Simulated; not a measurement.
# MnAs: one input, then a changed one

The structure comes from a relaxation in the same program, started in the rocksalt type, and has space group Fm-3m. Whether it is a known phase or the ground state wasn't checked.

First run: DFT, PBE, PAW with the program's default frozen-core files, scalar-relativistic.

Command: `dft run input.yaml --threads 1 --pin off --max-ram 3072MiB --backend cpu --events-out ev --progress --plain --runs-dir out` The run took about 20 s on 1 thread of a shared machine.

```yaml
crystal:
  lattice:
    - [0.0, 2.5829914404, 2.5829914404]
    - [2.5829914404, 0.0, 2.5829914404]
    - [2.5829914404, 2.5829914404, 0.0]
  atoms:
    - { symbol: Mn, position: [0.0, 0.0, 0.0], spin: 4.0 }
    - { symbol: As, position: [0.5, 0.5, 0.5] }
magnetization:
  spin_polarized: true
kpoints:
  mp_grid: { grid: [12, 12, 12] }
  band_path:
    path:
      - [0.0, 0.0, 0.0]
      - [0.5, 0.0, 0.5]
      - [0.625, 0.25, 0.625]
      - [0.375, 0.375, 0.75]
      - [0.0, 0.0, 0.0]
      - [0.5, 0.5, 0.5]
      - [0.5, 0.25, 0.75]
      - [0.5, 0.0, 0.5]
    npoints: 14
scf:
  occupations: { method: fermi_dirac, width: 0.08 }
hamiltonian:
  xc: pbe
  pseudopotentials: { kind: paw }
output:
  forces: true
  stress: true
  eigenvalues: true
  efg: { contact_densities: true }
  populations: true
  bader: true
  dos: { projected: true, de: 0.2, e_range: [-14, 8] }
  write_density: true
  write_potential: true
  elf: true
  volumetric_format: npy
```

Result: converged; pressure 0.00 GPa; moment 3.69 μB; 13 SCF iterations.

The input is then changed:

```diff
@@ -10,5 +10,5 @@
   spin_polarized: true
 kpoints:
-  mp_grid: { grid: [12, 12, 12] }
+  mp_grid: { grid: [10, 10, 10], shift: [0.5, 0.5, 0.5] }
   band_path:
     path:
@@ -33,6 +33,4 @@
   efg: { contact_densities: true }
   populations: true
-  bader: true
-  dos: { projected: true, de: 0.2, e_range: [-14, 8] }
   write_density: true
   write_potential: true
```

(1) What does the second run give?

Answers

(1) It converged; energy at zero smearing -0.7 meV/atom from the first run; pressure -0.05 GPa; moment 3.68 μB; 13 SCF iterations.
